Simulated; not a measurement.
Elements on the sites of an ideal fcc lattice, at a guessed lattice constant:

```xyz
12
Lattice="-4.1408 -4.1408 0.0000 0.0000 4.1408 4.1408 -4.1408 4.1408 -4.1408" Properties=species:S:1:pos:R:3 pbc="T T T"
Si   -6.2112    0.0000   -2.0704
Si   -4.1408    2.0705   -2.0704
Si   -2.0704    2.0704    0.0000
Si   -2.0704    0.0000    2.0704
Si    0.0000    2.0704    2.0704
Si   -4.1408    2.0704    2.0704
Ge   -2.0704   -2.0704    0.0000
Ge    0.0000    0.0000    0.0000
Ge   -4.1408    0.0000    0.0000
Ge   -6.2112    2.0705    0.0000
Ge   -4.1408    4.1409    0.0000
Ge   -2.0704    4.1408    2.0704
```

Cell and atoms were relaxed without symmetry on coarser meshes and computed once more. Theory: DFT PBE, scalar-relativistic, plane waves, PAW.

Settings: cutoff 420 eV, Γ-centred mesh 6×6×5 on the computed 12-atom cell, Gaussian smearing of 0.02 eV; no spin polarisation.

The relaxation ran on 3×3×2 (shifted) and then 4×4×3 k points with a smearing of 0.1 eV, from sites shaken by 0.02 Å.

Q: What does the relaxation give?

A: A volume of 21.96 Å³/atom and a gap on the mesh of 0.42 eV. It lies 0.02 eV/atom above the elements' standard states (static lattices, no corrections for gases). The atoms leave their sites by 1.21 Å (root mean square) and 1.25 Å at most, and the cell stretches by up to 26.1 % at fixed volume, so the lattice hasn't survived.

```xyz
12
Lattice="-3.9537 -3.9572 -0.0008 0.0008 3.9571 5.6056 -3.9649 3.9676 -5.6045" Properties=species:S:1:pos:R:3 pbc="T T T"
Si   -5.9404    0.9825   -2.1040
Si   -3.9819    1.0030   -3.4637
Si   -1.9708    3.0229   -0.6983
Si   -1.9693    0.9884    3.4831
Si   -3.9629    4.9620   -3.4496
Si   -3.9178    1.0126    2.1217
Ge   -1.9782    2.9556    4.8982
Ge   -3.9646    2.9813   -4.8483
Ge   -3.9786   -0.9798    0.7407
Ge   -5.9311    2.9764   -0.7201
Ge   -3.9207    2.9941    0.7241
Ge   -1.9709    1.0447   -2.1013
```

The gap is read on a mesh, which can miss the band edges, so it can be too wide.

Cost: 2 runs of about 13 core-minutes in all (earlier runs that led there not counted), on Arm Neoverse V1 (shared hosts).